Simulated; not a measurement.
**How an unstable AlSi3 structure lowers its energy**

All numbers below come from an electronic-structure code, DFT PBE, scalar-relativistic, plane waves, PAW. Settings: cutoff 420 eV, Γ-centred meshes no coarser than 0.19 Å⁻¹ for metals and 0.3 Å⁻¹ for insulators (2π included), Gaussian smearing.

The start was the Cu3Au (L1_2) type (Pm-3m, No. 221), relaxed within its symmetry. A cell of 8 atoms (2 times the primitive one) was then disturbed at random, relaxed without symmetry and relaxed once more on a fine mesh. The k mesh leaves about 4 meV/atom of noise in metals.

Before:

Space group Pm-3m (No. 221). a = 3.901 Å, b = 3.901 Å, c = 3.901 Å, α = 90.00°, β = 90.00°, γ = 90.00°
```tsv
atom	site	symmetry	x	y	z
Al	1a	m-3m	0.0000	0.0000	0.0000
Si	3c	4/mm.m	0.0000	0.5000	0.5000
```

After:

```
Al Si
1.0
     2.76800   -2.46603    0.00000
     2.76800    2.46603    0.00000
    -0.57634    0.00000    9.50079
Al Si
2 6
Direct
  0.96373 0.96373 0.21969
  0.03627 0.03627 0.78031
  0.29270 0.29270 0.03059
  0.22228 0.22228 0.48401
  0.49114 0.49114 0.28638
  0.50886 0.50886 0.71362
  0.70730 0.70730 0.96941
  0.77772 0.77772 0.51599
```

Q: Is this a distortion of the same structure or a reconstruction, and what lowers the energy?

A: A reconstruction, from Pm-3m (No. 221) to C2/m (No. 12). Al–Si bonds form, at 2.55 Å where the closest pair was 2.76 Å apart; Si–Si bonds form, at 2.40 Å where the closest pair was 2.76 Å apart.

Q: What does it gain?

A: 120 meV/atom, with the volume going from 14.84 to 16.21 Å³/atom. Against the elements the energy goes from 0.36 to 0.24 eV/atom, so the compound stays hypothetical.

Cost: 4 runs of about 14 core-minutes in all, on Arm Neoverse V1 (shared hosts).